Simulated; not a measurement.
All numbers below come from an electronic-structure code, DFT PBE, scalar-relativistic, plane waves, PAW. Each cell gets a short relaxation within its symmetry: 420 eV, a coarse mesh through Γ, smearing of 0.2 eV, at most 16 steps to 0.08 eV/Å and 0.8 GPa. No spin polarisation. Energies are free energies per atom, good to about 0.1 eV/atom between metallic cells, end volumes are rough, and groups of ends are read at 0.1 Å.

Two trial cells of TiMo4, not yet relaxed:

A.

```yaml
crystal:
  lattice:
    - [6.59688, -2.26250, 0.00000]
    - [6.59688, 2.26250, 0.00000]
    - [-0.38808, 0.00000, 2.74369]
  atoms:
    - { symbol: Ti, position: [0.00000, 0.00000, 0.00000] }
    - { symbol: Mo, position: [0.80000, 0.80000, 0.20000] }
    - { symbol: Mo, position: [0.40000, 0.40000, 0.60000] }
    - { symbol: Mo, position: [0.60000, 0.60000, 0.40000] }
    - { symbol: Mo, position: [0.20000, 0.20000, 0.80000] }
```

B.

```yaml
crystal:
  lattice:
    - [-2.20207, 2.20207, 4.16355]
    - [2.20207, -2.20207, 4.16355]
    - [2.20207, 2.20207, -4.16355]
  atoms:
    - { symbol: Ti, position: [0.00000, 0.00000, 0.00000] }
    - { symbol: Mo, position: [0.24500, 0.24500, 0.00000] }
    - { symbol: Mo, position: [0.75500, 0.75500, 0.00000] }
    - { symbol: Mo, position: [0.50000, 0.00000, 0.50000] }
    - { symbol: Mo, position: [0.00000, 0.50000, 0.50000] }
```

**Question.** Does the order of the two change on relaxation?

**Answer.** As given, A is lower by 1.91 eV/atom. Relaxed, A is lower by 1.08 eV/atom, so the order holds. A goes from C2/m at 16.4 Å³/atom to C2/m at 15.8 Å³/atom and gains 0.02 eV/atom. B goes from I4/mmm at 16.2 Å³/atom to I4/mmm at 17.5 Å³/atom and gains 0.85 eV/atom. The closest pair in A goes from Ti–Mo, Mo–Mo and Ti–Ti at 2.77 Å to Mo–Mo at 2.70 Å. The closest pair in B goes from Ti–Mo at 2.04 Å to Ti–Mo at 2.39 Å. At the end: counting all near atoms (those within 1.25 times the shortest distance at each site; a plus sign parts nearer from farther groups; a slash parts the counts of unlike sites), A has Ti 8+6, Mo 8+6 and B has Ti 6, Mo 2+4/6.

Time and hardware: of two of the runs behind this (PBE cell relaxation; inputs of 5 atoms), the shorter took 36 s of wall time and the longer 44 s, on one thread of Arm Neoverse V2. Launch command: `dft run input.yaml --threads 1 --pin off --max-ram 2560MiB --backend cpu --events-out ev --progress --plain --runs-dir out`. The hosts were shared, and the program was a development build.
